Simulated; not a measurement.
BeH2 (P4_2/mcm) at 2 levels of theory

One geometry, relaxed with PBE; plane waves with PAW potentials, scalar-relativistic. No spin polarisation. Gaps are the least over mesh and band path; pressure is positive in compression.

Space group P4_2/mcm (No. 132). a = 7.183 Å, b = 7.183 Å, c = 4.636 Å, α = 90.00°, β = 90.00°, γ = 90.00°
| atom | site | symmetry | x | y | z |
| --- | --- | --- | --- | --- | --- |
| Be | 8n | m.. | 0.3139 | 0.9284 | 0.5000 |
| H | 4f | 2/m.. | 0.5000 | 0.0000 | 0.5000 |
| H | 8l | .2. | 0.2219 | 0.0000 | 0.2500 |
| H | 4i | m.2m | 0.2774 | 0.7226 | 0.5000 |

```csv
level,cutoff (eV),k mesh,gap (eV),pressure (GPa)
PBE,420,4×4×6,3.60,0.0
```

What comes out on the same cell with LDA?

| level | cutoff (eV) | k mesh | gap (eV) | pressure (GPa) |
| --- | --- | --- | --- | --- |
| LDA | 420 | 4×4×6 | 3.21 | -1.7 |

Another cell of BeH2 relaxed alike, in Cc, lies 102 meV/atom lower, so this cell isn't the stable form at this level.

It was reached by relaxing an invented guess, and it needn't be the stable form of this composition.

Time and hardware: 4 of the runs behind this (inputs of 18 to 24 atoms) took 36 to 60 s of wall time each, on one thread of Arm Neoverse V2 or Intel Xeon Platinum 8581C (Emerald Rapids). The hosts were shared, and the program was a development build.
